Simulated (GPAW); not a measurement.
ZrB:

```
Zr B
1.0
     3.30629    0.00000    0.00000
     0.00000    3.35484    0.00000
     0.00000    0.00000    2.94334
Zr B
1 1
Direct
  0.00000 0.50000 0.14302
  0.50000 0.00000 0.76847
```

The cell was built by a generator and needn't be a form met in nature.

Base run:

- Program: GPAW 26.7.0
- Functional: BLYP
- Potentials or basis: PAW data sets generated in the run's folder for this functional
- Cutoff: 800 eV
- Basis: pw
- k mesh: 7 × 7 × 8
- Occupations: fermi-dirac, width 0.05 eV
- Spin: no spin polarisation

Its results: pressure -11.9 GPa.

Task: The run is repeated on the same cell with these changes: functional from BLYP to AM05. What comes out?

Result: Pressure -20.3 GPa.

AM05 binds more tightly than BLYP, so the same cell stands under less pressure.

Not every run made on this cell is shown here.

Wall-clock times with 2 atoms in the input: BLYP band structure, 77 s; AM05 band structure, 80 s. They ran on one thread of Arm Neoverse V1. The times give a sense of scale, and aren't a controlled comparison. The hosts were shared with other jobs, which can slow a run.
